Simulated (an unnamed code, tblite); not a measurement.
BaZn2Se3: GFN2-xTB, run from Python

These are simulated results from tblite 0.8.0, not measurements. The cell was built from a prototype and was relaxed with r2SCAN in plane waves (unnamed code). It may be hypothetical. All runs are without spin polarisation.

It is trigonal, P-3m1 (No. 164); a = 4.051 Å, c = 10.052 Å in the conventional setting, 23.81 Å³ an atom. Around Ba lie 6 Se at 3.19 Å; around Zn lie 6 Se at 2.70–2.78 Å; around Se lie 3 Zn at 2.70 Å and 3 Ba at 3.19 Å; around Se lie 6 Zn at 2.78 Å.

tblite solves periodic systems at the zone centre alone, so the script builds a cluster of 3×3×1 conventional cells (54 atoms), which folds in a coarse mesh of k points.

run.py reads:

```python
import json
from ase import Atoms
from ase.build import make_supercell
from ase.units import Bohr, GPa, Hartree
from tblite.interface import Calculator

atoms = Atoms(['Ba', 'Zn', 'Zn', 'Se', 'Se', 'Se'],
              cell=[[4.05124891, 0.0, 0.0], [-2.02562446, 3.50848448, 0.0], [0.0, 0.0, 10.05156313]],
              scaled_positions=[[0.0, 0.0, 0.0], [0.666666667, 0.333333333, 0.64904888], [0.333333333, 0.666666667, 0.35095112], [0.333333333, 0.666666667, 0.784189163], [0.0, 0.0, 0.5], [0.666666667, 0.333333333, 0.215810837]],
              pbc=True)
cluster = make_supercell(atoms, [[3, 0, 0], [0, 3, 0], [0, 0, 1]])
calc = Calculator('GFN2-xTB', cluster.numbers, cluster.positions / Bohr, lattice=cluster.cell[:] / Bohr, periodic=cluster.pbc)
calc.set('temperature', 0.02 / Hartree)
calc.set('max-iter', 150)
res = calc.singlepoint()
levels = res.get('orbital-energies') * Hartree
nv = round(res.get('orbital-occupations').sum() / 2)
cells = len(cluster) // len(atoms)
out = {'energy_per_cell': res.get('energy') * Hartree / cells, 'homo': levels[nv - 1], 'lumo': levels[nv],
       'stress': (-res.get('virial') * Hartree / cluster.get_volume() / GPa).tolist(), 'charges': res.get('charges')[:len(atoms)].tolist(), 'electrons': 2 * nv / cells}
json.dump(out, open('results.json', 'w'))
for key, value in out.items():
    print(key, value)
```

Command: `python run.py`.

Output:

```
------------------------------------------------------------
  cycle        total energy    energy error   density error
------------------------------------------------------------
      1     -90.19894258225  -9.0337147E+01   4.8351356E-01
      2     -90.06810865247   1.3083393E-01   7.8819139E-01
      3     -100.0612255837  -9.9931169E+00   3.2969656E-01
      4     -102.2194427022  -2.1582171E+00   5.3978502E-01
      5     -100.0755546190   2.1438881E+00   8.0230325E-01
      6     -102.8754601595  -2.7999055E+00   2.1137859E-01
      7     -103.0018471674  -1.2638701E-01   1.1448976E-01
      8     -102.7922195786   2.0962759E-01   1.1587891E-01
      9     -102.9953612267  -2.0314165E-01   9.1860643E-02
     10     -103.0306332073  -3.5271981E-02   5.9082179E-02
     11     -103.0474852570  -1.6852050E-02   2.6268378E-02
     12     -103.0480074910  -5.2223401E-04   6.4385942E-03
     13     -103.0470051583   1.0023326E-03   1.0042550E-02
     14     -103.0485712410  -1.5660827E-03   8.0170040E-03
     15     -103.0503758385  -1.8045975E-03   2.5671434E-03
     16     -103.0503949260  -1.9087541E-05   2.1220285E-03
     17     -103.0503939037   1.0223404E-06   2.1837346E-03
     18     -103.0503918387   2.0649768E-06   2.3758051E-03
     19     -103.0503956707  -3.8319596E-06   1.9608167E-03
     20     -103.0504020757  -6.4050501E-06   1.4459774E-03
     21     -103.0504005606   1.5151742E-06   1.5125281E-03
     22     -103.0504050639  -4.5033720E-06   7.5116696E-04
     23     -103.0504088297  -3.7657473E-06   2.9390472E-04
     24     -103.0504088929  -6.3216291E-08   9.5873222E-05
     25     -103.0504088176   7.5260175E-08   1.5034762E-04
     26     -103.0504089913  -1.7366830E-07   1.1205779E-04
     27     -103.0504091602  -1.6892139E-07   5.7594642E-05
     28     -103.0504091517   8.5628784E-09   5.8895100E-05
     29     -103.0504092200  -6.8341379E-08   2.3798716E-05
     30     -103.0504092351  -1.5145133E-08   1.6314201E-05
------------------------------------------------------------

energy_per_cell -311.5716072962891
homo -10.848419665926077
lumo -9.93591115574391
stress [[-2.5628206922857246, -1.4204587598858622e-05, -1.42993134097743e-05], [-1.4204587598841842e-05, -2.562837530551006, -2.6604943762665187e-05], [-1.4299313409745303e-05, -2.6604943762624143e-05, -0.05451161169253255]]
charges [0.9738714578362302, 0.41725785835836804, 0.41728089377752886, -0.602966991283881, -0.6024517342121267, -0.6030473753227679]
electrons 24.0
```

The cycle table is in hartree for the whole cluster, and the lines after it are in eV (the energy for one cell). The printed stress is in GPa and positive in compression, and the pressure is its mean diagonal.

GFN2-xTB gives a gap of 0.91 eV. On the same cell, plane-wave PBE (unnamed code, 12×12×4 k points and the special points) gives a gap of 0.50 eV and r2SCAN a gap of 0.90 eV; on shared hosts these took about 31 and 63 core-seconds on the 6-atom cell. Spin-orbit coupling, left out in all these runs, can cut or reorder the gap by tenths of an eV, up to about 1 eV with Pb or Bi. xTB was fitted to molecules, so gaps, charges and pressures of solids can be far off, and the gap also depends on the size of the cluster.

The same script was run on cells scaled at fixed shape and fractional coordinates:

| volume (Å³/atom) | energy (meV/atom) | pressure (GPa, positive in compression) | gap (eV) |
| --- | --- | --- | --- |
| 20.95 | -25.8 | -1.32 | 1.31 |
| 22.38 | -14.0 | -1.24 | 1.33 |
| 23.81 | 0.0 | -1.73 | 0.91 |
| 25.24 | 16.8 | -2.32 | 0.45 |
| 26.67 | 41.4 | -3.10 | 0.12 |

The minimum lies beyond the smallest of these volumes.

xTB was fitted mostly to molecules, and a small cluster samples few k points, so gaps, pressures and kinks along a curve can be far from a solid's.

The runs are scalar-relativistic, without spin-orbit coupling.
